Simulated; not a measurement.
## Charge transition levels of Ti started on an Al site in zincblende AlN

Supercell of 64 atoms (a = 8.755 Å, b = 8.755 Å, c = 8.755 Å, α = 90.00°, β = 90.00°, γ = 90.00°), the single k point (¼, ¼, ¼) without its symmetry partners, the program with PAW and plane waves, without spin–orbit coupling. Each charge state was relaxed with PBEsol; other functionals are single points on PBEsol atoms; where several starts ran, each row takes the lowest. The valence top and gap of the host come from its small cell on a dense mesh, with the band extrema sought between the mesh points, lined up by the mean potential. Energies hold the monopole and alignment terms (assumed dielectric constant 8.5) and put the Fermi level at the host's valence top.

PBEsol (host gap 3.19 eV):

| charge | energy less that of q = +1 (eV) | moment (μB) | nearest atoms to the placed atom or the middle of the vacant sites (Å) |
| --- | --- | --- | --- |
| +1 | 0.000 | 0.0 | N 1.91, N 1.91, N 1.91, N 1.91 |
| 0* | 3.281 | 1.0 | N 1.91, N 1.93, N 2.00, N 2.00 |
| −1* | 7.055 | 2.0 | N 1.94, N 1.94, N 2.04, N 2.04 |

(1) Where do the PBEsol transition levels lie? A level (q/q′) is [E(q′) − E(q)]/(q − q′).

r²SCAN (host gap 3.94 eV):

```
charge  energy less that of q = +1 (eV)  moment (μB)  nearest atoms to the placed atom or the middle of the vacant sites (Å)
    +1                            0.000  0 (no spin)                                          N 1.91, N 1.91, N 1.91, N 1.91
     0                            3.577          1.0                                          N 1.91, N 1.93, N 2.00, N 2.00
    −1                            7.864          2.0                                          N 1.94, N 1.94, N 2.04, N 2.04
```

(2) Where do the r²SCAN transition levels lie? A level (q/q′) is [E(q′) − E(q)]/(q − q′).

* the charge sits partly or wholly in a band of the host, so this cell can't place a level with this state, and a match or miss with it says little.

A level within a few tenths of an eV of an edge may be shallow, or near the edge only because that functional's gap is too small. A cell of this size at one k point can't place a shallow carrier.

Semilocal functionals tend to spread a hole or an electron that a hybrid traps.

By PBEsol the host's top filled band at this k point lies 0.08 eV below the valence top and its lowest empty band 0.85 eV above the conduction edge. A charge in those bands shifts the levels by as much, and the point-charge term doesn't apply to it.

A level outside the gap means that one of its two charge states isn't stable for a Fermi level in the gap, in this cell.

Results:

(1) Among the charges computed, from the valence top: (+1/0) at 3.28 eV (with a starred state), above the gap; (0/−1) at 3.77 eV (with a starred state), above the gap.

(2) Among the charges computed, from the valence top: (+1/0) at 3.58 eV; (0/−1) at 4.29 eV, above the gap.

With r²SCAN, Ti on the Al site has a donor level high in the gap, at 3.58 eV. Ti brings one more valence electron than Al. Giving that electron up leaves formally Ti(IV), d⁰, while the neutral centre is formally Ti(III), d¹, in keeping with its moment of 1.0 μB. The level lies high probably because the Ti 3d states, pushed up by antibonding mixing with N 2p, sit near the Al- and N-derived conduction edge. The PBEsol value, nominally above the gap, can't be used to place the level, since charge in its neutral state sits partly or wholly in a host band.

For Fermi levels below the donor level, the positive state is favoured among the charges computed. The results give no firm support for an acceptor level in the gap: a second electron would have to enter a compact d shell against the repulsion of the first, or go into the conduction band. The moment of 2.0 μB shows parallel spins but doesn't by itself establish a localised d² ion, since an electron in a host band could align with a d¹ centre too.

Wall-clock times, where recorded: PBEsol single point (5 runs), 0.7 to 13 s each on 7 to 8 threads, plus one NVIDIA GB300 GPU for 2 of the runs; r2SCAN single point (8 runs), 0.7 to 18 s each on 7 to 8 threads, plus one NVIDIA GB200 or GB300 GPU for 4 of the runs; PBEsol relaxation (3 runs, 64 atoms), 3.8 to 11 s each on one NVIDIA GB200 GPU, with 8 threads. They ran on 7 to 8 threads of Arm Neoverse V2 (where recorded), plus one NVIDIA GB200 or GB300 GPU for 9 of the runs. Launch command of the longest: `dft run in.yaml --threads 7 --pin off --max-ram 13300MiB --runs-dir r --events-out ev --progress --plain`. This isn't a like-for-like benchmark. Some machines were shared, so the times are rough. The program was a development build.
